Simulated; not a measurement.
An input:

```yaml
crystal:
  lattice:
    - [0.0, 2.8353810097, 2.8353810097]
    - [2.8353810097, 0.0, 2.8353810097]
    - [2.8353810097, 2.8353810097, 0.0]
  atoms:
    - { symbol: Ir, position: [0.125, 0.125, 0.125] }
    - { symbol: Ir, position: [0.875, 0.875, 0.875] }
hamiltonian:
  xc: r2scan
  pseudopotentials:
    kind: paw
    paw:
      Ir: "pseudopotentials/Ir.paw"
basis:
  ecutwfc: 500
  fft_grid_basis: typed
kpoints:
  mp_grid: { grid: [11, 11, 11], shift: [0, 0, 0] }
magnetization:
  spin_polarized: false
scf:
  occupations: { method: fermi_dirac, width: 0.1 }
  lower_state_search: "off"
output:
  stress: true
```

Terminal output

```
Engine: dft, x86_64-unknown-linux-gnu
Pseudopotentials: kind: paw
Pseudopotential: Ir, paw, valence charge 17, recommended cutoff 500 eV (meta_gga) 
Functional definition: r2SCAN
  parameter k0 = 0.174
  parameter k1 = 0.065
  parameter a1 = 4.9479
  exchange = r2scan_x(k0 = k0, k1 = k1, a1 = a1)
  correlation = r2scan_c
Crystal: 2 atoms, lattice volume = 45.589 Å³
Basis set: ecut = 500 eV, 1139 PW (Γ), exchange–correlation on 120×120×120 points (64 copies of the dense FFT grid, shifted against one another)
Bands: 21, of which v1, the nominal top of the filled ones, is band 17 counted from 1 (16 counted from 0)
Symmetry: 48 space group operations
Space group: Fd-3m (ITA 227), of the structure as read, at distance tolerance 3.6e-5 Å
k-points: 56 of 1331
Non-local potential: Ir, projectors of the file, l = 0: 3, l = 1: 2, l = 2: 2, l = 3: 1
PAW form: soft (Blöchl's): semilocal exchange-correlation on the pseudo side does not see the compensation charge
PAW frozen core: Ir, regenerated for the run's functional (the file was generated under x = pbe(κ = 0.804, μ = 0.2195149727645171), c = pbe(β = 0.06672455060314922))
PAW one-centre angular grid: Ir, 590 points (default); XC on 160 Gauss nodes
Initial density: superposition of atomic densities (neutral atoms: chi_scale 0, normalization atom), corrected by the library's trained network
Initial wavefunctions: pseudopotential atomic-orbital guess
Functional: x = r2scan, c = r2scan; τ floored in thin density (d = 2e-4 eV/Å³)
SCF iter   1: F=-23895.292892 eV  HF=-23895.299295 eV  |F-HF|=6.40e-3  |Δ(HF+E_count)|=         —  Δρ=1.43e-2  dr2=4.97e-2  dr2_τ=5.77e-2  ethr=1.77e-3  ⟨swp⟩=5.4  Hψ=5271  notcnv=0
SCF iter   2: F=-23895.308131 eV  HF=-23895.309703 eV  |F-HF|=1.57e-3  |Δ(HF+E_count)|=   1.04e-2  Δρ=3.84e-3  dr2=4.60e-3  dr2_τ=3.41e-3  ethr=1.46e-4  ⟨swp⟩=2.0  Hψ=2576  notcnv=0
SCF iter   3: F=-23895.309628 eV  HF=-23895.310442 eV  |F-HF|=8.15e-4  |Δ(HF+E_count)|=   7.39e-4  Δρ=1.44e-3  dr2=1.10e-3  dr2_τ=2.47e-4  ethr=1.35e-5  ⟨swp⟩=2.0  Hψ=2284  notcnv=0
SCF iter   4: F=-23895.310105 eV  HF=-23895.310196 eV  |F-HF|=9.12e-5  |Δ(HF+E_count)|=   2.46e-4  Δρ=5.29e-4  dr2=1.39e-4  dr2_τ=2.83e-6  ethr=3.23e-6  ⟨swp⟩=2.3  Hψ=1876  notcnv=0
SCF iter   5: F=-23895.310163 eV  HF=-23895.310168 eV  |F-HF|=5.20e-6  |Δ(HF+E_count)|=   2.78e-5  Δρ=1.13e-4  dr2=7.52e-6  dr2_τ=1.75e-7  ethr=4.09e-7  ⟨swp⟩=2.0  Hψ=1870  notcnv=0
SCF iter   6: F=-23895.310167 eV  HF=-23895.310167 eV  |F-HF|=2.46e-8  |Δ(HF+E_count)|=   1.31e-6  Δρ=8.82e-6  dr2=3.65e-8  dr2_τ=1.32e-9  ethr=2.94e-10  ⟨swp⟩=3.6  Hψ=5107  notcnv=0
SCF iter   7: F=-23895.310167 eV  HF=-23895.310167 eV  |F-HF|=6.55e-11  |Δ(HF+E_count)|=   7.33e-9  Δρ=4.87e-7  dr2=1.04e-10  dr2_τ=7.31e-12  ethr=1.07e-10  ⟨swp⟩=2.1  Hψ=4031  notcnv=0
SCF 1 converged in 7 iterations: F = -23895.310167 eV  dr2 = 1.04e-10
SCF converged after 7 iterations
Free energy (F): -23895.310167 eV
Harris-Foulkes:  -23895.310167 eV  (|F-HF|=6.55e-11)
Internal energy: -23895.233558 eV  (E = F + TS)
E sigma→0 (E₀):  -23895.271863 eV
Entropy (-TS):   -0.076609 eV (-38.304 meV/atom)
Fermi energy:    13.978269 eV
--- Per-component energies (eV) ---
  E_band       = -583.251462
  E_kinetic    = 1235.700194
  E_local      = -3774.497517  (includes V_loc(G=0)·N_el)
  E_nonlocal   = 150.918350
  E_hartree    = 1450.983624
  E_xc         = -505.029372
  E_vxc        = -658.560477  (∫ρ·V_xc dr)
  E_paw        = -18499.564873  (= ΣΔE_a)
  E_vpaw       = -479.940355  (= ΣTr[D̂ρ^β])
  E_aug_tail   = -0.000040  (compensation charges beyond the density's cutoff)
  E_vtau       = 41.161876  (kinetic-family band-sum trace: ∫τ·v_τ [+ j·A + Jᵃ·Aᵃ] dr)
  E_ewald      = -3953.110138
  E_core_change = -0.633787  (= ΣΔE_core)
  E_smearing   = -0.076609  (= −TS)
  E_closure    = 0.000000  (closes the sum)
  Σ components = -23895.310167   (vs F -23895.310167, Δ=0.00e0)
--- Stress (GPa, compression-positive) ---
      -12.901697      -0.000000      -0.000000
       -0.000000     -12.901697      -0.000000
        0.000000       0.000000     -12.901697
  P = ⅓ Tr σ = -12.9017 GPa (-129.017 kbar)
```

Command:

```sh
dft run input.yaml --threads 1 --pin off --max-ram 3584MiB --backend cpu --events-out ev --progress --plain --runs-dir out
```

On 1 thread of Intel(R) Xeon(R) Platinum 8259CL CPU @ 2.50GHz (Skylake/Cascade Lake) (shared host) this took about 9 s of wall time and 9 s of CPU time.
